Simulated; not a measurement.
## Kick test of a cell of ScH₂F

The cell was found from a structure generator's guess, not taken from experiment.

All numbers below come from an electronic-structure code, DFT PBE, scalar-relativistic, plane waves, PAW. Settings: cutoff 420 eV, Γ-centred mesh 16×16×12 on the computed 4-atom cell, Gaussian smearing of 0.10 eV; no spin polarisation.

The cell below (4 atoms, space group P6/mmm (No. 191)) is relaxed within its symmetry.

```xyz
4
Lattice="3.0590 -1.7664 0.0164 3.0590 1.7664 0.0164 -0.0271 0.0000 4.0636" Properties=species:S:1:pos:R:3 pbc="T T T"
Sc    0.0000    0.0000    0.0000
H     4.0515    0.0000    4.0855
H     2.0394    0.0000    0.0108
F    -0.0135    0.0000    2.0318
```

For the test a repeat of it with 8 atoms (edges 3.53, 4.06, 6.12 Å) was strained at random (σ = 1.5 % a component), the atoms were moved at random (σ = 0.15 Å), and all was relaxed again on a coarse 6×6×4 mesh (in the run’s order of axes) with 0.20 eV smearing, with no symmetry imposed.

The cell is a metal run without spin; a magnetic state may lie lower.

Problem. Does it come back?

Solution. It returns, within 1 meV/atom of the unmoved cell on that mesh and with the same symmetry when read at 0.1 Å (C2/m at 0.01 Å, so small strains and shifts remain). No instability shows in this cell; modes of other wave vectors, which need another repeat, aren't tested.

Wall time of the runs, where recorded: PBE single point (8 atoms), 19 s; PBE cell relaxation (2 runs, 4 to 8 atoms), 3.4 to 4.7 min each. They ran on one thread of Intel Xeon at 2.5 GHz (Skylake/Cascade Lake). This isn't a like-for-like benchmark. The hosts were shared, so the times are rough. The program was a development build.
